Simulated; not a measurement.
Computed with DFT PBE, scalar-relativistic, plane waves, PAW, and for the lanthanide a 4f-in-core norm-conserving potential. All cells share a 630 eV cutoff and Γ-centred k meshes spaced at most about 0.3 Å⁻¹ (about 0.25 or finer for metals, 2π included). No spin polarisation.

Temperature and zero-point effects are left out.

Two forms of Dy₂BiP₃ were relaxed alike.

A. Space group P-6m2 (No. 187), hexagonal, a = 4.525 Å, c = 7.692 Å. Around Dy lie 6 P at 3.08 Å, 1 Dy at 3.25 Å, 3 Bi at 3.43 Å and 3 P at 3.43 Å; Bi is surrounded by 3 P at 2.61 Å and 6 Dy at 3.43 Å; around P on its first site lie 3 P at 2.61 Å and 6 Dy at 3.08 Å; P on its second site is surrounded by 3 Bi at 2.61 Å and 6 Dy at 3.43 Å; around P on its third site lie 3 P at 2.61 Å and 6 Dy at 3.08 Å.

B. Space group P6/mmm (No. 191), hexagonal, a = 4.904 Å, c = 11.052 Å. Around Dy lie 1 P at 2.49 Å and 1 Bi at 3.04 Å; Bi has 6 P at 2.83 Å and 2 Dy at 3.04 Å; P on a site of symmetry -6m2 is surrounded by 3 P at 2.83 Å and 3 Bi at 2.83 Å; P on a site of symmetry 6/mmm has 2 Dy at 2.49 Å.

**Question.** Which would you expect to be lower, and how large is the difference?

**Answer.** A is lower, by 1.14 eV/atom. A has space group P-6m2 (No. 187), 22.7 Å³/atom and no gap on its mesh; B has space group P6/mmm (No. 191), 38.4 Å³/atom and no gap. Counting P atoms around Bi and Dy (those within 1.25 times the shortest such distance or 1.15 times the sum of covalent radii, 1.27 where that leaves under three; a plus sign parts nearer from farther groups), A has Dy 6+3, Bi 3 and B has Dy 1, Bi 6. The denser one is the lower, and pressure would at first widen the difference. Both come from invented guesses. The lowest form computed isn't among them: it has space group P6/mmm (No. 191), 23.3 Å³/atom and lies 207 meV/atom below the best shown.

These runs have no spin–orbit coupling, which can matter for Bi. Cells relaxed within their symmetry can be saddle points. Some types were kept out of the candidates beforehand, so the set may lack a known form.

The lanthanide is trivalent by construction, without f bands, f moments or other valences.
